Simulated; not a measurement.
**GdMg (CsCl type): zero-pressure volume and bulk modulus with PBE + D3(BJ)-ATM**

One table from this session's results is given with a row withheld; the runs are named, their logs left out.

Computed with an electronic-structure code (DFT PBE + D3(BJ)-ATM with U = 6 eV on Gd 4f, scalar-relativistic, plane waves, PAW, unless a step's input says otherwise).

2 further runs of the same task are left out: 1 that didn't finish, 1 set aside as unsound or not needed.

## Starting point

The structure is cubic, space group Pm-3m (No. 221). The conventional cell has a = 3.824 Å, b = 3.824 Å, c = 3.824 Å, α = 90.00°, β = 90.00°, γ = 90.00°. Gd (site symmetry m-3m) has 8 Mg at 3.31 Å as nearest neighbours. Mg (site symmetry m-3m) has 8 Gd at 3.31 Å as nearest neighbours.

Structure file:

```xyz
2
Lattice="3.8240 0.0000 0.0000 0.0000 3.8240 0.0000 0.0000 0.0000 3.8240" Properties=species:S:1:pos:R:3 pbc="T T T"
Gd    0.0000    0.0000    0.0000
Mg    1.9120    1.9120    1.9120
```

This cell comes from an earlier session at PBE+U (U_eff = 6 eV on Gd 4f): 27.959 Å³/atom at 0.19 GPa, on a 8×8×8 mesh, metallic, moments in the atoms' spheres Gd 7.38; Mg 0.06 μB.

Set-up of the first run:

Input file input.yaml:

```yaml
crystal:
  lattice:
    - [3.8239986272, 0.0, 0.0]
    - [0.0, 3.8239986272, 0.0]
    - [0.0, 0.0, 3.8239986272]
  atoms:
    - { symbol: Gd, position: [0.0, 0.0, 0.0], spin: 8.12 }
    - { symbol: Mg, position: [0.5, 0.5, 0.5] }
basis:
  ecutwfc: 420
  ecutrho_ratio: 4
kpoints:
  mp_grid: { grid: [8, 8, 8] }
hamiltonian:
  xc: pbe
  dispersion: d3bjatm
  hubbard: { sites: [{ species: Gd, l: f, u_eff: 6.0 }] }
scf:
  occupations: { method: gaussian, width: 0.05 }
  lower_state_search: "off"
output:
  forces: true
  stress: true
  eigenvalues: true
  populations: true
  hubbard: { sites: [{ species: Gd, l: f }] }
magnetization:
  spin_polarized: true
checkpoint:
  read: start.run
  write: ck
  compress: false
  write_wavefunctions: false
  write_every: 100000
```

start.run holds the state of a PBE+U run on this cell.

On the command line:

```bash
$ dft run input.yaml --threads 4 --pin off --max-ram 6144MiB --backend cpu --events-out ev --progress --plain --runs-dir out
```

Steps of the session up to this table: At the given cell; Stepping to 27.656 Å³/atom; Stepping to 26.854 Å³/atom; Volume × 0.98 of the new zero; Volume × 1.02 of the new zero; Volume × 0.96 of the new zero; Volume × 1.04 of the new zero.

One of the session's tables, all rows but one given; the rest of the session is left out.

It belongs to the step «Energy and pressure against volume». 

```
volume (Å³/atom)  energy (meV/atom)  pressure (GPa)
          25.780               6.00            1.87
          26.317                  ?               ?
          26.854               0.00           -0.03
          27.391               1.43           -0.84
          27.928               5.50           -1.59
```

Estimate the missing values for volume (Å³/atom) = 26.317.

Worked estimate for «energy (meV/atom)». A straight line through the neighbours (25.780, 6.00) and (26.854, 0.00) gives 6.00 + (0.00 − 6.00) × (26.317 − 25.780) / (26.854 − 25.780) = 3.00; a parabola fitted to 3 rows on both sides gives 1.52.

**Answer.** energy (meV/atom): 1.40; pressure (GPa): 0.87. In «energy (meV/atom)» the line misses by +1.60 and the parabola by +0.12.

Limits of these values: Warnings in the runs' records: filled band counts differ across k points, stability check not made.

Timing: 8 of the runs behind this (inputs of 2 atoms) took 1.7 to 3.4 s of wall time each (median 2.7 s), on 4 threads of Arm Neoverse V1. Of these: PBE+U single point, 2.4 s. The hosts were shared with other jobs. The program was a development build.
